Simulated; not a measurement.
Candidate structures of YbI2

Computed with DFT, PBE, all-electron LAPW, scalar-relativistic.

Each cell is taken as listed (from a database or a relaxation; residual pressures are under 0.6 GPa and forces under 0.08 eV/Å), on meshes of about 0.2 Å⁻¹ spacing; energies are extrapolated to zero smearing, with no zero-point or thermal terms. Other structures, the observed one among them, may be missing from this set and lie lower. No run is spin-polarised.

Where the f shell is localised, expect the real compound to differ from this run without U.

No spin–orbit coupling, which matters for the heavy atoms here.

(1) Order the structures by energy per atom, lowest first, and give the differences.
A.
Space group P-3m1 (No. 164). a = 4.501 Å, b = 4.501 Å, c = 7.872 Å, α = 90.00°, β = 90.00°, γ = 120.00°
```csv
atom,site,symmetry,x,y,z
Yb,1a,-3m.,0.0000,0.0000,0.0000
I,2d,3m.,0.3333,0.6667,0.2267
```
(CdI2 type, relaxed by us; 9×9×5 mesh on the primitive cell, smearing 0.05 eV, P = 0.0 GPa)
B.
Space group Fm-3m (No. 225). a = 7.796 Å, b = 7.796 Å, c = 7.796 Å, α = 90.00°, β = 90.00°, γ = 90.00°
```tsv
atom	site	symmetry	x	y	z
Yb	4a	m-3m	0.0000	0.0000	0.0000
I	8c	-43m	0.2500	0.7500	0.7500
```
(fluorite type, relaxed by us; 9×9×9 mesh on the primitive cell, smearing 0.05 eV, P = 0.0 GPa)

## Answers

(1) A (0 meV/atom), B (177 meV/atom).

Of two timed runs behind this (inputs of 3 atoms), the shorter took 78 s of wall time and the longer 83 s, on one thread of Arm Neoverse V1 (where recorded). Launch command: `dft run input.yaml --threads 1 --pin off --max-ram 3072MiB --backend cpu --events-out ev --progress --plain --runs-dir out`. Some hosts were shared, and the program was a development build.
